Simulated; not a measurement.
# 7 guesses for Ge and where they end

The calculation used an electronic-structure code, DFT PBE, scalar-relativistic, plane waves, PAW. Settings: cutoff 420 eV, Γ-centred meshes spaced at most about 0.3 Å⁻¹, and about 0.25 Å⁻¹ or finer for metals (2π included), Gaussian smearing. No spin polarisation in the final relaxations.

Each guess was relaxed in cell and atoms at zero pressure, within the symmetry of its start. All energies are static (0 K, no zero-point motion). Coordination counts all near atoms (those within 1.25 times the shortest such distance or 1.15 times the sum of covalent radii; a slash parts the counts of unlike sites).

```csv
guess,made from,start group,V start (Å³/atom),end group,V end (Å³/atom),coordination at the end,gap on mesh (eV),E over the lowest end (meV/atom)
1,4-connected net of one element,P4_322,23.5,P4_322,27.8,Ge 4,0,298
2,4-connected net of one element,Fddd,18.9,Fddd,22.2,Ge 4,0,216
3,"5-, 6-connected net of one element",Cmmm,15.1,Pm-3m (simple cubic),19.9,Ge 6,0,236
4,4-connected net of one element,R-3m,21.3,R-3m,23.9,Ge 4,0,0
5,4-connected net of one element,Pmma,21.7,Pmmm,22.2,Ge 5/6,0,294
6,4-connected net of one element,P6_122,20.3,P6_122,23.5,Ge 4,0,117
7,4-connected net of one element,Cmme,21.6,?,?,?,?,?
```

Guess 7 as it starts:

```
CELL_PARAMETERS angstrom
3.33220 -4.08888 0.00000
3.33220 4.08888 0.00000
0.00000 0.00000 4.75808
ATOMIC_POSITIONS crystal
Ge 0.60400 0.39600 0.31018
Ge 0.89600 0.10400 0.31018
Ge 0.39600 0.60400 0.68982
Ge 0.10400 0.89600 0.68982
Ge 0.75000 0.75000 0.00000
Ge 0.25000 0.25000 0.00000
```

Question: Predict the end of this guess and its energy over the lowest end.

Answer: It ends in space group Cmme (No. 67), with a = 7.346 Å, b = 8.802 Å, c = 4.659 Å, 25.1 Å³/atom and no gap; its coordination is Ge 4. It lies 220 meV/atom over the lowest end, within the noise of guess 2 and below guess 3. Counting all near atoms, this end and the lowest (guess 4) both have Ge 4.

```
CELL_PARAMETERS angstrom
3.67322 -4.40093 0.00000
3.67322 4.40093 0.00000
0.00000 0.00000 4.65865
ATOMIC_POSITIONS crystal
Ge 0.60570 0.39430 0.30755
Ge 0.89430 0.10570 0.30755
Ge 0.39430 0.60570 0.69245
Ge 0.10570 0.89430 0.69245
Ge 0.75000 0.75000 0.00000
Ge 0.25000 0.25000 0.00000
```

The k mesh leaves some 4 meV/atom of noise in the energy of each metallic cell. The zero gap of R-3m, P6_122, Fddd may come from the functional, which often closes small gaps. Cells relaxed within their symmetry can be saddle points. The part of the Crystallography Open Database at hand lists Ge in space groups No. 64, 96, 227; no cell shown has one of them. Some candidate types were left out of the draw beforehand, so a known form may be missing.

Timing: 7 of the runs behind this (PBE cell relaxation) took 70 s to 7.9 min of wall time each (median 3.8 min), on one thread of various Arm Neoverse and Intel Xeon processors. Launch command: `dft run input.yaml --threads 1 --pin off --max-ram 2560MiB --backend cpu --events-out ev --progress --plain --runs-dir out`. The hosts were shared, and the program was a development build.
